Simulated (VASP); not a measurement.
## CuO: relaxation of cell and atoms with MS2

Crystal: CuO.

```xyz
2
Lattice="2.5526 0.0000 0.0000 0.0000 2.5526 0.0000 0.0000 0.0000 2.5526" Properties=species:S:1:pos:R:3 pbc="T T T"
Cu    0.0000    0.0000    0.0000
O     1.2763    1.2763    1.2763
```

Measurements of this composition are mostly on another form, of space group No. 15.

```json
{
 "Program": "VASP 6.6.1",
 "Task": "relaxation of cell and atoms",
 "Functional": "MS2",
 "Potentials or basis": "VASP PAW PBE potentials, release 64 (Cu, O)",
 "Cutoff": "600 eV",
 "k mesh": "10 × 10 × 10",
 "Occupations": "gaussian, width 0.05 eV",
 "Spin": "no spin polarisation",
 "Further INCAR settings": "ALGO = Normal; EDIFF = 1e-06; IBRION = 2; EDIFFG = -0.01; NSW = 40; ISIF = 3"
}
```

```
Relaxed volume                         : 8.68 Å³/atom
Relaxed cell                           : a = 2.589 Å, b = 2.589 Å, c = 2.589 Å, α = 90.00°, β = 90.00°, γ = 90.00°
Space group after relaxing (to 0.05 Å) : Pm-3m (No. 221)
Energy gained by relaxing              : 10.2 meV/atom
Ionic steps                            : 4
Pressure after relaxing                : -0.1 GPa
Band gap on the k mesh                 : none (metal or under the smearing width)
```

The path:
```csv
step,energy change (eV),largest force (eV/Å),pressure (GPa),volume (Å³)
1,0.0000,0.0000,8.19,16.63
2,-0.0186,0.0000,-3.21,17.68
3,-0.0206,0.0000,-0.68,17.42
4,-0.0204,0.0000,-0.09,17.35
```

Final structure:
```cif
data_structure
_symmetry_space_group_name_H-M 'P 1'
_symmetry_Int_Tables_number 1
_cell_length_a 2.5890
_cell_length_b 2.5890
_cell_length_c 2.5890
_cell_angle_alpha 90.000
_cell_angle_beta 90.000
_cell_angle_gamma 90.000
_cell_volume 17.35
loop_
_atom_site_label
_atom_site_type_symbol
_atom_site_fract_x
_atom_site_fract_y
_atom_site_fract_z
_atom_site_occupancy
Cu1 Cu 0.00000 0.00000 0.00000 1
O1 O 0.50000 0.50000 0.50000 1
```

Levels at points of the mesh, in eV from the Fermi level:
```
           k point  band 6  band 7  band 8  band 9  band 10  band 11  band 12
(0.00, 0.00, 0.00)   -2.03   -1.62   -1.62   -1.62     0.93    16.24    16.24
(0.50, 0.00, 0.00)   -1.56   -1.29    0.46    0.46     6.79     8.57    17.98
(0.50, 0.50, 0.00)   -2.10   -2.10   -1.33   -1.01     5.51    12.01    12.01
(0.50, 0.50, 0.50)   -1.30    0.37    0.37    0.37     7.17     7.17     7.17
```

Run time: 2.2 min on 1 thread of Intel(R) Xeon(R) Platinum 8259CL CPU @ 2.50GHz (Skylake/Cascade Lake) (shared host), peak memory 0.14 GiB.

Caveat: the PAW data sets were made with another functional, which shifts forces and pressure a little; an odd number of electrons without spin polarisation forces a metal; a magnetic or distorted state may lie lower; the run has no spin polarisation; semilocal functionals often make such compounds metallic where correlation or magnetic order opens a gap, which also shifts bond lengths.
